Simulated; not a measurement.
## Sr3SnO — Sr-87 nuclear quadrupole resonance

Cell: an entry of the Crystallography Open Database (COD), its atoms then relaxed with PBE in this cell.

```xyz
5
Lattice="5.1200 0.0000 0.0000 0.0000 5.1200 0.0000 0.0000 0.0000 5.1200" Properties=species:S:1:pos:R:3 pbc="T T T"
Sr    0.0000    2.5600    2.5600
Sr    2.5600    0.0000    2.5600
Sr    2.5600    2.5600    0.0000
Sn    0.0000    0.0000    0.0000
O     2.5600    2.5600    2.5600
```

Atom numbers follow the list; atoms alike are taken as one site, whose name carries the number of the first.

Level of theory: DFT, r2SCAN, plane waves and PAW, scalar-relativistic, 500 eV cutoff, Γ-centred 9×9×9 k-points, Fermi–Dirac smearing 0.05 eV.

Sr-87: I = 9/2, Q = 305.0 mb (year-2017 value). Static lattice, zero field.

**Question.** Predict the zero-field Sr-87 lines of each site.

**Answer.** For I = 9/2 and η = 0 the lines are |C_Q|/24 times 1, 2, 3 and 4; η shifts the lowest up most.

```csv
site,atoms,V_zz (10²¹ V/m²),C_Q (MHz),η,line frequencies (MHz)
Sr,"1, 2, 3",-6.80,-50.1,0.00,"2.09, 4.18, 6.26, 8.35"
```

An axis of threefold or higher order runs through Sr, so V_zz lies along it and η is zero.

The run finds no gap above 0.1 eV (a metal, or nearly one), so the gradients can move by 10 % or more with the k-mesh. Without spin–orbit coupling (the program notes it for Sr) the gradients can shift by some per cent, and by up to a factor of two, as the program warns.

The run behind this (5 atoms in its input) took 12 s on 4 threads of Intel Xeon Platinum 8259CL (Skylake/Cascade Lake), with a peak memory of 0.88 GiB. Launch command: `dft run input.yaml --threads 4 --pin off --max-ram 8192MiB --backend cpu --events-out ev --progress --plain --runs-dir out`. The host was shared, and the program was a development build.
